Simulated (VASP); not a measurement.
# A VASP 6.6.1 single-point calculation on MgTe

INCAR

```
EDIFF = 1E-7
SIGMA = 0.01
GGA = PS
IBRION = -1
NELM = 120
ISIF = 2
LCHARG = .FALSE.
ADDGRID = .TRUE.
ISMEAR = 0
LREAL = .FALSE.
NSW = 0
ENCUT = 520
PREC = Accurate
LASPH = .TRUE.
LWAVE = .FALSE.
NBANDS = 11
```

KPOINTS

```
KPOINTS created by Atomic Simulation Environment
0
Gamma
8 8 8
0 0 0
```

POSCAR

```
Mg Te
 1.0000000000000000
    -0.0000000000000000    2.9754042771491207    2.9754042771491207
     2.9754042771491207   -0.0000000000000000    2.9754042771491207
     2.9754042771491207    2.9754042771491207    0.0000000000000000
 Mg  Te
   1   1
Cartesian
 -0.0000000000000000 -0.0000000000000000  0.0000000000000000
  2.9754042771491203  2.9754042771491203  2.9754042771491203
```

The recommended PBE PAW datasets give the neutral cell 8 valence electrons.

Command

```
mpirun -np 1 vasp_std
```

OSZICAR

```
N       E                     dE             d eps       ncg     rms          rms(c)
DAV:   1     0.198734053335E+02    0.19873E+02   -0.31801E+03   654   0.572E+02
DAV:   2    -0.594702380902E+01   -0.25820E+02   -0.24788E+02   798   0.818E+01
DAV:   3    -0.710543878511E+01   -0.11584E+01   -0.11567E+01   807   0.191E+01
DAV:   4    -0.711661944334E+01   -0.11181E-01   -0.11180E-01   746   0.221E+00
DAV:   5    -0.711681387560E+01   -0.19443E-03   -0.19443E-03   749   0.275E-01    0.316E+00
DAV:   6    -0.694144655837E+01    0.17537E+00   -0.24453E-01   680   0.171E+00    0.208E+00
DAV:   7    -0.689854806708E+01    0.42898E-01   -0.17378E-01   707   0.149E+00    0.804E-01
DAV:   8    -0.689674000878E+01    0.18081E-02   -0.77937E-03   692   0.440E-01    0.209E-01
DAV:   9    -0.689670899669E+01    0.31012E-04   -0.31578E-04   719   0.102E-01    0.618E-02
DAV:  10    -0.689670557484E+01    0.34218E-05   -0.22168E-05   713   0.221E-02    0.197E-02
DAV:  11    -0.689670536223E+01    0.21261E-06   -0.41737E-06   727   0.100E-02    0.146E-02
DAV:  12    -0.689670500975E+01    0.35248E-06   -0.14001E-07   594   0.213E-03    0.396E-03
DAV:  13    -0.689670490358E+01    0.10617E-06   -0.68059E-08   361   0.106E-03    0.402E-04
DAV:  14    -0.689670491758E+01   -0.13999E-07   -0.38402E-09   337   0.402E-04
   1 F= -.68967049E+01 E0= -.68967049E+01  d E =-.159775E-13
```

From OUTCAR

```
k-points           NKPTS =     29   k-points in BZ     NKDIM =     29   number of bands    NBANDS=     11

   NELECT =       8.0000    total number of electrons

   dimension x,y,z NGX =    32 NGY =   32 NGZ =   32
   dimension x,y,z NGXF=    64 NGYF=   64 NGZF=   64

  energy-cutoff  :      520.00
  volume of cell :       52.68
      direct lattice vectors                 reciprocal lattice vectors
     0.000000000  2.975404277  2.975404277    -0.168044391  0.168044391  0.168044391
     2.975404277  0.000000000  2.975404277     0.168044391 -0.168044391  0.168044391
     2.975404277  2.975404277  0.000000000     0.168044391  0.168044391 -0.168044391

 k-points in reciprocal lattice and weights: KPOINTS created by Atomic Simulation Env
   0.00000000  0.00000000  0.00000000       0.002
   0.12500000  0.00000000  0.00000000       0.016
   0.25000000  0.00000000  0.00000000       0.016
   0.37500000  0.00000000  0.00000000       0.016
   0.50000000  0.00000000  0.00000000       0.008
   0.12500000  0.12500000  0.00000000       0.012
   0.25000000  0.12500000  0.00000000       0.047
   0.37500000  0.12500000  0.00000000       0.047
   ...

 E-fermi :   4.4913

 k-point     1 :       0.0000    0.0000    0.0000
  band No.  band energies     occupation
      1      -6.9948      2.00000
      2       4.4450      2.00000
      3       4.4450      2.00000
      4       4.4450      2.00000
      5       6.5476      0.00000
      6      10.3972      0.00000
      7      10.3972      0.00000
      8      10.3972      0.00000
      9      12.6580      0.00000
     10      12.6580      0.00000
     11      12.7424      0.00000

 k-point     2 :       0.1250    0.0000    0.0000
  band No.  band energies     occupation
      1      -6.8660      2.00000
      2       3.2154      2.00000
      3       4.3536      2.00000
      4       4.3536      2.00000
      5       7.4449      0.00000
      6      10.2125      0.00000
      7      10.5594      0.00000
      8      10.5594      0.00000
      9      11.3746      0.00000
     10      11.3746      0.00000
     11      12.3369      0.00000

 k-point     3 :       0.2500    0.0000    0.0000
  band No.  band energies     occupation
      1      -6.5152      2.00000
      2       1.4736      2.00000
      3       4.1592      2.00000
      4       4.1592      2.00000
      5       7.8010      0.00000
      6       9.7823      0.00000
      7       9.7823      0.00000
      8      10.8896      0.00000
      9      11.8375      0.00000
     10      12.1049      0.00000
     11      12.1049      0.00000

 k-point     4 :       0.3750    0.0000    0.0000
  band No.  band energies     occupation
      1      -6.0813      2.00000
      2       0.1187      2.00000
      3       3.9933      2.00000
      4       3.9933      2.00000
      5       7.6186      0.00000
      6       9.0943      0.00000
      7       9.0943      0.00000
      8      10.6944      0.00000
      9      13.3004      0.00000
     10      13.7429      0.00000
     11      13.7429      0.00000

 k-point     5 :       0.5000    0.0000    0.0000
  band No.  band energies     occupation
      1      -5.8627      2.00000
      2      -0.4172      2.00000
      3       3.9311      2.00000
      4       3.9311      2.00000
      5       7.5302      0.00000
      6       8.8566      0.00000
      7       8.8566      0.00000
      8      10.4896      0.00000
      9      14.6330      0.00000
     10      15.5114      0.00000
     11      15.5114      0.00000

 ...

  Total       -0.3567364     -0.3567364     -0.3567364     -0.0000000     -0.0000000     -0.0000000
  in kB      -10.8490084    -10.8490084    -10.8490084     -0.0000000     -0.0000000     -0.0000000
  external PRESSURE =     -10.8490084 kB  Pullay stress =       0.0000000 kB

 POSITION                                       TOTAL-FORCE (eV/Angst)
 -----------------------------------------------------------------------------------
      0.00000      0.00000      0.00000         0.000000      0.000000      0.000000
      2.97540      2.97540      2.97540        -0.000000     -0.000000     -0.000000
 -----------------------------------------------------------------------------------
    total drift:                               -0.000000     -0.000000      0.000000

  FREE ENERGIE OF THE ION-ELECTRON SYSTEM (eV)
  ---------------------------------------------------
  free  energy   TOTEN  =        -6.8967049176 eV

  energy  without entropy=       -6.8967049176  energy(sigma->0) =       -6.89670492
```

It converged. Results: gap between bands v and c on the k mesh 0.42 eV; least direct gap on the k mesh 2.10 eV; pressure -1.1 GPa. Band v is the last that the valence electrons fill when counted band by band, and c is the next.

On sound settings PBEsol gives a gap of 0.42 eV on its mesh and a pressure of -1.1 GPa for the intended cell.

The run took about 24 s on one core of a shared host (Intel Xeon Platinum 8488C) and held 0.27 GiB at most.
